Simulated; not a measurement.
All numbers below come from DFT PBE, scalar-relativistic, plane waves, PAW. Several structures of MgC2 were relaxed, and the powder pattern of one of them was computed from 10° to 70° in 2θ (λ = 1.5406 Å; lines under 1 % are left out).

Cu Kα1 powder pattern (kinematic, no thermal factors).
```
2θ (°)  relative intensity
 15.14                 100
 22.67                   2
 26.38                  23
 30.55                  15
 31.43                   1
 33.94                   1
 37.35                   6
 40.79                  12
 43.48                   4
 44.40                   1
 46.30                   3
 46.55                   4
 54.07                   4
 54.30                   2
 54.41                   3
 56.71                   4
 58.85                   1
 59.16                   2
 61.45                   2
 63.59                   1
 67.76                   2
 68.05                   3
```

Task: Which structure gives it?
1.

```cif
data_structure
_symmetry_space_group_name_H-M 'P4/mmm'
_symmetry_Int_Tables_number 123
_cell_length_a 3.0318
_cell_length_b 3.0318
_cell_length_c 4.0562
_cell_angle_alpha 90.000
_cell_angle_beta 90.000
_cell_angle_gamma 90.000
_cell_volume 37.28
loop_
_atom_site_label
_atom_site_type_symbol
_atom_site_symmetry_multiplicity
_atom_site_Wyckoff_symbol
_atom_site_fract_x
_atom_site_fract_y
_atom_site_fract_z
_atom_site_occupancy
Mg1 Mg 1 a 0.00000 0.00000 0.00000 1
C1 C 2 h 0.50000 0.50000 0.34501 1
```

2.

```cif
data_structure
_symmetry_space_group_name_H-M 'P-3m1'
_symmetry_Int_Tables_number 164
_cell_length_a 2.6470
_cell_length_b 2.6470
_cell_length_c 4.1586
_cell_angle_alpha 90.000
_cell_angle_beta 90.000
_cell_angle_gamma 120.000
_cell_volume 25.23
loop_
_atom_site_label
_atom_site_type_symbol
_atom_site_symmetry_multiplicity
_atom_site_Wyckoff_symbol
_atom_site_fract_x
_atom_site_fract_y
_atom_site_fract_z
_atom_site_occupancy
Mg1 Mg 1 a 0.00000 0.00000 0.00000 1
C1 C 2 d 0.66667 0.33333 0.55869 1
```

3.

```cif
data_structure
_symmetry_space_group_name_H-M 'P6/mmm'
_symmetry_Int_Tables_number 191
_cell_length_a 6.7525
_cell_length_b 6.7525
_cell_length_c 5.2789
_cell_angle_alpha 90.000
_cell_angle_beta 90.000
_cell_angle_gamma 120.000
_cell_volume 208.45
loop_
_atom_site_label
_atom_site_type_symbol
_atom_site_symmetry_multiplicity
_atom_site_Wyckoff_symbol
_atom_site_fract_x
_atom_site_fract_y
_atom_site_fract_z
_atom_site_occupancy
Mg1 Mg 1 b 0.00000 0.00000 0.50000 1
C1 C 2 e 0.00000 0.00000 0.11745 1
```

Result: 3. Its strongest line, at 2θ = 15.14°, has d = λ/(2 sin θ) = 5.848 Å and is the (1 0 0) reflection of the conventional P6/mmm cell with a = 6.752 Å, c = 5.279 Å. The others have their strongest lines at 37.0° (1); 45.1° (2).

The cells needn't be stable.
